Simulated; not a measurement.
The calculation used DFT PBE, scalar-relativistic, plane waves, PAW. Settings: cutoff 420 eV, Γ-centred meshes spaced at most about 0.3 Å⁻¹, and about 0.25 Å⁻¹ or finer for metals (2π included), Gaussian smearing. Spin is collinear in cells that carry moments; the others ran without spin or lost their moments.

All energies are static (0 K, no zero-point motion).

**Question.** Which of these relaxed structures of Li₂Ca₃Ru is the lowest in energy?
A. (parallel moments up to 1.4 μB) Space group P6/mmm (No. 191), hexagonal, a = 6.473 Å, c = 5.943 Å. Li has 6 Ca at 3.51 Å and 3 Li at 3.74 Å; Ca has 4 Ca at 3.24 Å, 2 Ru at 3.24 Å and 4 Li at 3.51 Å; Ru is surrounded by 6 Ca at 3.24 Å.
B. (parallel moments up to 2.1 μB) Space group P6/mmm (No. 191), hexagonal, a = 6.632 Å, c = 4.889 Å. Li has 6 Ca at 3.10 Å, 3 Li at 3.83 Å and 3 Ru at 3.83 Å; Ca has 4 Li at 3.10 Å, 4 Ca at 3.32 Å and 4 Ru at 4.12 Å; Ru is surrounded by 6 Li at 3.83 Å and 12 Ca at 4.12 Å.
C. (no moments) Space group P-62m (No. 189), hexagonal, a = 6.530 Å, c = 4.401 Å. Li is surrounded by 6 Ca at 3.19 Å, 3 Li at 3.77 Å and 3 Ru at 3.77 Å; Ca is surrounded by 2 Ru at 2.92 Å, 4 Li at 3.19 Å and 2 Ca at 3.32 Å; Ru is surrounded by 6 Ca at 2.92 Å.

**Answer.** C. The next of these, A, lies 0.56 eV/atom higher. Counting all near atoms (those within 1.25 times the shortest distance at each site; a plus sign parts nearer from farther groups): C has Li 6+6, Ca 8, Ru 6; A has Li 9, Ca 10, Ru 6; B has Li 6+6, Ca 8, Ru 18. All come from invented guesses. The lowest form computed isn't among them: it has space group Cmmm (No. 65), 30.9 Å³/atom and lies 47 meV/atom below the best shown. Even the lowest of the cells shown lies +0.29 eV/atom against the elements.

Another magnetic order may lie lower. Cells relaxed within their symmetry can be saddle points. Some structure types and database cells were kept out of the candidates from the start, so a known form may be missing.
